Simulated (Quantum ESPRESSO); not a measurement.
# ZnSe (Stilleite): zone-centre phonons, part 2 of 4

Which modes does ZnSe (Stilleite) have at the zone centre?

Quantum ESPRESSO 7.5; DFT LDA, scalar-relativistic, plane waves, JTH PAW pseudopotentials.

So far. Step 2 (A first look): A gap of 1.0 eV opens on this mesh, so the crystal is taken as an insulator; the start stands at -2.4 GPa. Step 4 (Self-consistent run for the response): The cell stands at -0.046 GPa, close enough for phonons.

### 5. Linear response at Γ

At q = 0 one unit cell holds all displacements; symmetry groups them into irreducible representations that are solved one by one. The response to a field gives ε∞ and the Born charges, which polar modes need.

The input, ph.in:

```
phonons
&inputph
   prefix = 'x'
   outdir = './tmp'
   fildyn = 'g.dyn'
   tr2_ph = 1.0d-18
   epsil = .true.
/
0.000000000000 0.000000000000 0.000000000000
```

Command:

```
> OMP_NUM_THREADS=1 mpirun -n 4 ph.x -nk 4 -in ph.in > ph.out
```

The program printed:

```text
[banners, grids, parts of the stress and lines that vanish by symmetry left out]
[banner, memory and clock lines left out]
Program PHONON v.7.5

     ./tmp/x.save/

     file Zn.upf: wavefunction(s)  0S 0P 0P 3D 0D renormalized
     file Se.upf: wavefunction(s)  0S 4P 0P renormalized

     IMPORTANT: XC functional enforced from input :
     Exchange-correlation= PW
                           (   1   4   0   0   0   0   0)
     Any further DFT definition will be discarded
     Please, verify this is what you really want

     G-vector sticks info

     Check: negative core charge=   -0.000001

     negative rho (up, down):  5.570E-04 0.000E+00
     Reading collected, re-writing distributed wavefunctions in ./tmp/

     Number and degeneracy of irreps per q-point
       N         xq(1)         xq(2)         xq(3)   N irreps
       1   0.000000000   0.000000000   0.000000000       2
        3   3

     Calculation of q =    0.0000000   0.0000000   0.0000000

     phonons

     bravais-lattice index     =            2
     lattice parameter (alat)  =      10.5205  a.u.
     unit-cell volume          =     291.1072 (a.u.)^3
     number of atoms/cell      =            2
     number of atomic types    =            2
     kinetic-energy cut-off    =      60.0000  Ry
     charge density cut-off    =     480.0000  Ry
     convergence threshold     =      1.0E-18
     beta                      =       0.7000
     number of iterations used =            4
     Exchange-correlation= PW
                           (   1   4   0   0   0   0   0)

     celldm(1)=   10.52053  celldm(2)=    0.00000  celldm(3)=    0.00000
     celldm(4)=    0.00000  celldm(5)=    0.00000  celldm(6)=    0.00000

     crystal axes: (cart. coord. in units of alat)
               a(1) = ( -0.5000  0.0000  0.5000 )
               a(2) = (  0.0000  0.5000  0.5000 )
               a(3) = ( -0.5000  0.5000  0.0000 )

     reciprocal axes: (cart. coord. in units 2 pi/alat)
               b(1) = ( -1.0000 -1.0000  1.0000 )
               b(2) = (  1.0000  1.0000  1.0000 )
               b(3) = ( -1.0000  1.0000 -1.0000 )

     Atoms inside the unit cell:

     Cartesian axes

     site n.  atom      mass           positions (alat units)
        1  Zn     65.3800   tau(    1) = (    0.00000    0.00000    0.00000  )
        2  Se     78.9710   tau(    2) = (   -0.25000    0.25000    0.25000  )

     Computing dynamical matrix for
                    q = (   0.0000000   0.0000000   0.0000000 )

     25 Sym.Ops. (with q -> -q+G )

     G cutoff = 1345.7266  (  51493 G-vectors)     FFT grid: ( 54, 54, 54)
     G cutoff =  672.8633  (  18197 G-vectors)  smooth grid: ( 40, 40, 40)
     number of k points=    29
                       cart. coord. in units 2pi/alat
        k(    1) = (   0.0000000   0.0000000   0.0000000), wk =   0.0039062
        k(    2) = (  -0.1250000   0.1250000  -0.1250000), wk =   0.0312500
        k(    3) = (  -0.2500000   0.2500000  -0.2500000), wk =   0.0312500
        [... further k-points left out ...]

     PseudoPot. # 1 for Zn read from file:
     ./pseudo/Zn.upf
     Pseudo is Projector augmented-wave + core cor, Zval = 12.0
     Shape of augmentation charge: SINC**2
     Using radial grid of 1049 points,  6 beta functions with:
                l(1) =   0
                l(2) =   0
                l(3) =   1
                l(4) =   1
                l(5) =   2
                l(6) =   2
     Q(r) pseudized with 0 coefficients

     PseudoPot. # 2 for Se read from file:
     ./pseudo/Se.upf
     Pseudo is Projector augmented-wave + core cor, Zval =  6.0
     Shape of augmentation charge: BESSEL
     Using radial grid of 1059 points,  4 beta functions with:
                l(1) =   0
                l(2) =   0
                l(3) =   1
                l(4) =   1
     Q(r) pseudized with 0 coefficients

     Mode symmetry, T_d (-43m)  point group:

     Electric field:
     Dielectric constant
     Born effective charges as d Force / d E

     Atomic displacements:
     There are    2 irreducible representations

     Representation     1      3 modes -  To be done

     Representation     2      3 modes -  To be done

     Alpha used in Ewald sum =   2.8000

     negative rho (up, down):  5.570E-04 0.000E+00

     Electric Fields Calculation

      iter #   1   av.it.:   7.6
      thresh= 1.000E-02 alpha_mix =  0.700 |ddv_scf|^2 =  4.101E-08

      iter #   2   av.it.:  13.9
      thresh= 2.025E-05 alpha_mix =  0.700 |ddv_scf|^2 =  2.511E-09

      iter #   3   av.it.:  14.0
      thresh= 5.011E-06 alpha_mix =  0.700 |ddv_scf|^2 =  2.497E-11

      iter #   4   av.it.:  14.5
      thresh= 4.997E-07 alpha_mix =  0.700 |ddv_scf|^2 =  3.478E-13

      iter #   5   av.it.:  14.4
      thresh= 5.897E-08 alpha_mix =  0.700 |ddv_scf|^2 =  1.742E-14

      iter #   6   av.it.:  14.0
      thresh= 1.320E-08 alpha_mix =  0.700 |ddv_scf|^2 =  2.753E-17

      iter #   7   av.it.:  15.3
      thresh= 5.247E-10 alpha_mix =  0.700 |ddv_scf|^2 =  1.482E-18

      iter #   8   av.it.:  15.6
      thresh= 1.217E-10 alpha_mix =  0.700 |ddv_scf|^2 =  3.880E-21

     End of electric fields calculation

          Dielectric constant in cartesian axis

          (       8.148369486      -0.000000000      -0.000000000 )
          (      -0.000000000       8.148369486      -0.000000000 )
          (       0.000000000      -0.000000000       8.148369486 )

          Effective charges (d Force / dE) in cartesian axis without acoustic sum rule applied (asr)

           atom    1  Zn    Mean Z*:        1.98771
      Ex  (        1.98771        0.00000       -0.00000 )
      Ey  (        0.00000        1.98771        0.00000 )
      Ez  (       -0.00000        0.00000        1.98771 )
           atom    2  Se    Mean Z*:       -2.03606
      Ex  (       -2.03606        0.00000       -0.00000 )
      Ey  (        0.00000       -2.03606       -0.00000 )
      Ez  (        0.00000       -0.00000       -2.03606 )

          Effective charges Sum: Mean:       -0.04835
             -0.04835        0.00000       -0.00000
              0.00000       -0.04835       -0.00000
             -0.00000       -0.00000       -0.04835

          Effective charges (d Force / dE) in cartesian axis with asr applied:
           atom    1  Zn    Mean Z*:        2.01188
      E*x (        2.01188       -0.00000        0.00000 )
      E*y (        0.00000        2.01188        0.00000 )
      E*z (       -0.00000        0.00000        2.01188 )
           atom    2  Se    Mean Z*:       -2.01188
      E*x (       -2.01188        0.00000        0.00000 )
      E*y (       -0.00000       -2.01188       -0.00000 )
      E*z (        0.00000       -0.00000       -2.01188 )

     Representation #   1 modes #   1   2   3

     Self-consistent Calculation

      iter #   1   av.it.:   7.1
      thresh= 1.000E-02 alpha_mix =  0.700 |ddv_scf|^2 =  2.974E-08

      iter #   2   av.it.:  14.3
      thresh= 1.725E-05 alpha_mix =  0.700 |ddv_scf|^2 =  1.312E-09

      iter #   3   av.it.:  14.3
      thresh= 3.622E-06 alpha_mix =  0.700 |ddv_scf|^2 =  5.585E-11

      iter #   4   av.it.:  14.3
      thresh= 7.473E-07 alpha_mix =  0.700 |ddv_scf|^2 =  3.055E-13

      iter #   5   av.it.:  14.6
      thresh= 5.527E-08 alpha_mix =  0.700 |ddv_scf|^2 =  6.969E-15

      iter #   6   av.it.:  14.7
      thresh= 8.348E-09 alpha_mix =  0.700 |ddv_scf|^2 =  1.115E-16

[...]
End of self-consistent calculation

     Convergence has been achieved

     Representation #   2 modes #   4   5   6

     Self-consistent Calculation

[...]
iter #   2   av.it.:  14.8
      thresh= 8.922E-05 alpha_mix =  0.700 |ddv_scf|^2 =  1.080E-08

      iter #   3   av.it.:  14.7
      thresh= 1.039E-05 alpha_mix =  0.700 |ddv_scf|^2 =  2.699E-10

      iter #   4   av.it.:  14.7
      thresh= 1.643E-06 alpha_mix =  0.700 |ddv_scf|^2 =  1.360E-11

      iter #   5   av.it.:  14.8
      thresh= 3.688E-07 alpha_mix =  0.700 |ddv_scf|^2 =  9.856E-14

      iter #   6   av.it.:  15.6
      thresh= 3.139E-08 alpha_mix =  0.700 |ddv_scf|^2 =  8.455E-16

      iter #   7   av.it.:  14.8
      thresh= 2.908E-09 alpha_mix =  0.700 |ddv_scf|^2 =  4.518E-17

      iter #   8   av.it.:  14.8
      thresh= 6.722E-10 alpha_mix =  0.700 |ddv_scf|^2 =  2.149E-19

     End of self-consistent calculation

     Convergence has been achieved

     Number of q in the star =    1
     List of q in the star:
          1   0.000000000   0.000000000   0.000000000

          Dielectric constant in cartesian axis

          (       8.148369486      -0.000000000      -0.000000000 )
          (      -0.000000000       8.148369486      -0.000000000 )
          (       0.000000000      -0.000000000       8.148369486 )

          Effective charges (d Force / dE) in cartesian axis without acoustic sum rule applied (asr)

           atom    1  Zn    Mean Z*:        1.98771
      Ex  (        1.98771        0.00000       -0.00000 )
      Ey  (        0.00000        1.98771        0.00000 )
      Ez  (       -0.00000        0.00000        1.98771 )
           atom    2  Se    Mean Z*:       -2.03606
      Ex  (       -2.03606        0.00000       -0.00000 )
      Ey  (        0.00000       -2.03606       -0.00000 )
      Ez  (        0.00000       -0.00000       -2.03606 )

          Effective charges Sum: Mean:       -0.04835
             -0.04835        0.00000       -0.00000
              0.00000       -0.04835       -0.00000
             -0.00000       -0.00000       -0.04835

          Effective charges (d Force / dE) in cartesian axis with asr applied:
           atom    1  Zn    Mean Z*:        2.01188
      E*x (        2.01188       -0.00000        0.00000 )
      E*y (        0.00000        2.01188        0.00000 )
      E*z (       -0.00000        0.00000        2.01188 )
           atom    2  Se    Mean Z*:       -2.01188
      E*x (       -2.01188        0.00000        0.00000 )
      E*y (       -0.00000       -2.01188       -0.00000 )
      E*z (        0.00000       -0.00000       -2.01188 )

     Diagonalizing the dynamical matrix

     q = (    0.000000000   0.000000000   0.000000000 )

 **************************************************************************
     freq (    1) =      -0.111673 [THz] =      -3.725002 [cm-1]
     freq (    2) =      -0.111673 [THz] =      -3.725002 [cm-1]
     freq (    3) =      -0.111673 [THz] =      -3.725002 [cm-1]
     freq (    4) =       6.562682 [THz] =     218.907492 [cm-1]
     freq (    5) =       6.562682 [THz] =     218.907492 [cm-1]
     freq (    6) =       6.562682 [THz] =     218.907492 [cm-1]
 **************************************************************************

     Mode symmetry, T_d (-43m)  point group:

     freq (   1-   3) =         -3.7  [cm-1]   --> T_2  G_15 P_4   I+R
     freq (   4-   6) =        218.9  [cm-1]   --> T_2  G_15 P_4   I+R
```

Wall time 2.4 min (4 MPI ranks of Arm Neoverse V1, shared host).

This step gave:

| Property | Result |
| --- | --- |
| miss of the charge sum rule | 0.04835 e |
| largest acoustic frequency at the zone centre before the sum rule | -3.73 cm⁻¹ |
| highest optical zone-centre mode (no LO-TO term) | 218.9 cm⁻¹ |
| lowest optical zone-centre mode | 218.9 cm⁻¹ |
| mean high-frequency dielectric constant | 8.148 |
| largest Born charge in size (third of the trace) | 2.036 e |

Born charge (rows field, columns displacement), before the sum rule (e), principal values of the symmetric part by kind of site:

| atom | atoms with these values | low | middle | high | mean |
| --- | --- | --- | --- | --- | --- |
| Zn1 | 1 | 1.99 | 1.99 | 1.99 | 1.99 |
| Se2 | 1 | -2.04 | -2.04 | -2.04 | -2.04 |

In full for Zn1:

```
1.99 0.00 0.00
0.00 1.99 0.00
0.00 0.00 1.99
```

High-frequency dielectric tensor:

```
8.15 0.00 0.00
0.00 8.15 0.00
0.00 0.00 8.15
```

The acoustic modes at Γ come out as far as 3.7 cm⁻¹ from zero, where they should vanish, a small numerical error; the Born charges miss their sum rule by 0.048 e, which is fair.

### 6. Zone-centre analysis

A rigid shift of the crystal must cost nothing, but grids and finite bases break this; the acoustic sum rule is imposed before the matrix is diagonalised again. With Born charges the intensities follow, and the static dielectric tensor.

The input, dynmat.in:

```
&input
   fildyn = 'g.dyn'
   asr = 'simple'
   fileig = 'dynmat.eig'
   lperm = .true.
/
```

Command:

```
> dynmat.x -in dynmat.in > dynmat.out
```

The program printed:

```text
[banner, memory and clock lines left out]
Program DYNMAT v.7.5

     Reading Dynamical Matrix from file g.dyn
     ...Force constants read
     ...epsilon and Z* read
     A direction for q was not specified:TO-LO splitting will be absent

     Polarizability (A^3 units)
     multiply by 0.295614 for Clausius-Mossotti correction
        24.538812   -0.000000    0.000000
        -0.000000   24.538812   -0.000000
        -0.000000   -0.000000   24.538812

     IR activities are in (D/A)^2/amu units

# mode   [cm-1]    [THz]      IR
    1     -0.00   -0.0000    0.0000
    2      0.00    0.0000    0.0000
    3      0.00    0.0000    0.0000
    4    218.95    6.5638    2.6108
    5    218.95    6.5638    2.6108
    6    218.95    6.5638    2.6108

Electronic dielectric permittivity tensor (relative, adimensional)
         8.148369   -0.000000    0.000000
        -0.000000    8.148369   -0.000000
        -0.000000   -0.000000    8.148369

 ... with zone-center polar mode contributions
        10.841169   -0.000000    0.000000
        -0.000000   10.841169    0.000000
         0.000000    0.000000   10.841169
```

Wall time 0.46 s (1 thread).

This step gave:

| Quantity | Value |
| --- | --- |
| mean static dielectric constant | 10.84 |

Unit eigenvectors of the mass-weighted matrix after the sum rule; no LO-TO term. Modes at Γ, with each element's share of the kinetic energy:

| mode | frequency (cm⁻¹) | symmetry | Zn % | Se % |
| --- | --- | --- | --- | --- |
| 1 | 0.0 | acoustic | 45 | 55 |
| 2 | 0.0 | acoustic | 45 | 55 |
| 3 | 0.0 | acoustic | 45 | 55 |
| 4 | 219.0 | T2 | 55 | 45 |
| 5 | 219.0 | T2 | 55 | 45 |
| 6 | 219.0 | T2 | 55 | 45 |

Displacements in mode 5 (219.0 cm⁻¹), the largest set to 1:
```
Zn1  0.00  0.00  1.00
Se2  0.00  0.00 -0.83
```

Degenerate modes summed, no LO-TO term. Infrared lines, with heights relative to the strongest:

| position (cm⁻¹) | lines merged | label | IR intensity, relative |
| --- | --- | --- | --- |
| 219 | 3 | T2 | 100 |

Static dielectric tensor (ions relaxed, fixed cell):

```
10.84  0.00  0.00
 0.00 10.84  0.00
 0.00  0.00 10.84
```

The rule moves no optical mode by more than 0.1 cm⁻¹.

### 7. The LO-TO splitting (1 0 0)

A longitudinal polar mode sets up a macroscopic field that stiffens it; the term hangs on the direction from which q goes to zero.

The input, dynmat.in:

```
&input
   fildyn = 'g.dyn'
   asr = 'simple'
   fileig = 'dynmat.eig'
   q(1) = 1.0
   q(2) = 0.0
   q(3) = 0.0
/
```

Command:

```
> dynmat.x -in dynmat.in > dynmat.out
```

The program printed:

```text
[banner, memory and clock lines left out]
Program DYNMAT v.7.5

     Reading Dynamical Matrix from file g.dyn
     ...Force constants read
     ...epsilon and Z* read

     Polarizability (A^3 units)
     multiply by 0.295614 for Clausius-Mossotti correction
        24.538812   -0.000000    0.000000
        -0.000000   24.538812   -0.000000
        -0.000000   -0.000000   24.538812

     IR activities are in (D/A)^2/amu units

# mode   [cm-1]    [THz]      IR
    1      0.00    0.0000    0.0000
    2      0.00    0.0000    0.0000
    3      0.00    0.0000    0.0000
    4    218.95    6.5638    2.6108
    5    218.95    6.5638    2.6108
    6    252.55    7.5711    2.6108
```

The job ended after 0.45 s (1 thread).

Numbers from this step:

| Item | Value |
| --- | --- |
| highest mode moved by the LO-TO term | 252.6 cm⁻¹ |

Zone-centre frequencies as printed; negative means imaginary. Modes:

| mode | frequency (cm⁻¹) |
| --- | --- |
| 1 | 0 |
| 2 | 0 |
| 3 | 0 |
| 4 | 218.9 |
| 5 | 218.9 |
| 6 | 252.6 |

The field moves one mode, from 219 to 253 cm⁻¹; the others stay.

### 8. Self-consistent run for the response, volume × 0.94

Bonds stiffen under compression, so frequencies follow the volume; the atoms are not relaxed anew.

The input, scf.in:

```
&control
   calculation = 'scf'
   prefix = 'x'
   outdir = './tmp'
   pseudo_dir = './pseudo'
   tprnfor = .true.
   tstress = .true.
/
&system
   ibrav = 2
   celldm(1) = 10.30576612
   nat = 2
   ntyp = 2
   ecutwfc = 60.0
   ecutrho = 480.0
   occupations = 'fixed'
   nbnd = 11
/
&electrons
   conv_thr = 1.0d-12
   mixing_beta = 0.7
   electron_maxstep = 100
/
ATOMIC_SPECIES
 Zn     65.3800  Zn.upf
 Se     78.9710  Se.upf
ATOMIC_POSITIONS crystal
 Zn     0.000000000   0.000000000   0.000000000
 Se     0.250000000   0.250000000   0.250000000
K_POINTS automatic
 8 8 8 0 0 0
```

Command:

```
> OMP_NUM_THREADS=1 mpirun -n 4 pw.x -nk 4 -in scf.in > scf.out
```

The program printed:

```text
[banners, grids, parts of the stress and lines that vanish by symmetry left out]
[banner, memory and clock lines left out]
Program PWSCF v.7.5

[...]
kinetic-energy cutoff     =      60.0000  Ry
     charge density cutoff     =     480.0000  Ry
     scf convergence threshold =      1.0E-12
[...]
Exchange-correlation= SLA PW NOGX NOGC
                           (   1   4   0   0   0   0   0)
[...]
24 Sym. Ops. (no inversion) found
[...]
number of k points=    29
[...]
End of self-consistent calculation
[...]
highest occupied, lowest unoccupied level (ev):     7.3514    8.8703
!    total energy              =    -421.49755403 Ry
[...]
convergence has been achieved in  15 iterations
[...]
atom    1 type  1   force =     0.00000000    0.00000000    0.00000000
     atom    2 type  2   force =     0.00000000   -0.00000000    0.00000000
     Total force =     0.000000     Total SCF correction =     0.000000
[...]
total   stress  (Ry/bohr**3)                   (kbar)     P=       50.87
[...]
XML data file, charge density, pseudopotentials, collected wavefunctions
```

It took 9.2 s on 4 MPI ranks.

Read from the output:

```yaml
volume_per_atom: 20.27 Å³
pressure: 5.087 GPa
gap_on_the_k_mesh: 1.519 eV
```

[end of part 2 of 4]

[Host names and launcher messages were left out of these logs when they were recorded.]

[Logs are printed without paths, hosts, clocks, repeated set-up lines and the standing remarks that a program may print on its own settings, such as how far it seeks lower states.]

[Hosts, paths, dates, database ids (printed as entryN), source tags and the programs' standing remarks are cut or masked in the printed files.]
